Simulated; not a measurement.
Level of theory: DFT PBE, scalar-relativistic, plane waves, PAW. Settings: cutoff 420 eV, Γ-centred meshes spaced at most about 0.3 Å⁻¹, and about 0.25 Å⁻¹ or finer for metals (2π included), Gaussian smearing. No spin polarisation.

All energies are static (0 K, no zero-point motion).

Two forms of AlAs5 were relaxed alike.

A.

```yaml
crystal:
  lattice:
    - [3.99037, 0.00000, 0.00000]
    - [-1.99518, 3.45576, 0.00000]
    - [0.00000, 0.00000, 10.10731]
  atoms:
    - { symbol: Al, position: [0.00000, 0.00000, 0.50000] }
    - { symbol: As, position: [0.33333, 0.66667, 0.62451] }
    - { symbol: As, position: [0.66667, 0.33333, 0.37549] }
    - { symbol: As, position: [0.33333, 0.66667, 0.86056] }
    - { symbol: As, position: [0.66667, 0.33333, 0.13944] }
    - { symbol: As, position: [0.00000, 0.00000, 0.00000] }
```

B.

```yaml
crystal:
  lattice:
    - [3.87332, 0.00000, 0.00000]
    - [-1.93666, 3.35439, 0.00000]
    - [0.00000, 0.00000, 22.13942]
  atoms:
    - { symbol: Al, position: [0.33333, 0.66667, 0.03980] }
    - { symbol: Al, position: [0.66667, 0.33333, 0.96020] }
    - { symbol: As, position: [0.00000, 0.00000, 0.39185] }
    - { symbol: As, position: [0.33333, 0.66667, 0.44912] }
    - { symbol: As, position: [0.00000, 0.00000, 0.60815] }
    - { symbol: As, position: [0.66667, 0.33333, 0.55088] }
    - { symbol: As, position: [0.66667, 0.33333, 0.08173] }
    - { symbol: As, position: [0.33333, 0.66667, 0.23199] }
    - { symbol: As, position: [0.33333, 0.66667, 0.91827] }
    - { symbol: As, position: [0.66667, 0.33333, 0.76801] }
    - { symbol: As, position: [0.33333, 0.66667, 0.70981] }
    - { symbol: As, position: [0.66667, 0.33333, 0.29019] }
```

Problem. Which form is favoured at zero pressure, and by what margin per atom?

Solution. B is lower, by 188 meV/atom. A has space group P-3m1 (No. 164), 23.2 Å³/atom and no gap on its mesh; B has space group P-3m1 (No. 164), 24.0 Å³/atom and no gap. Counting As atoms around Al (those within 1.25 times the shortest such distance or 1.15 times the sum of covalent radii; a plus sign parts nearer from farther groups), A has Al 6 and B has Al 3+1. A holds As–As pairs (shortest 2.39 Å); B holds As–As nets (shortest 2.57 Å). Both come from invented guesses.

Weakly bound directions are ill-defined at this level, which has no dispersion term (P-3m1 at 24.0 Å³/atom), and this can change margins and order among such cells. Cells relaxed within their symmetry can be saddle points.
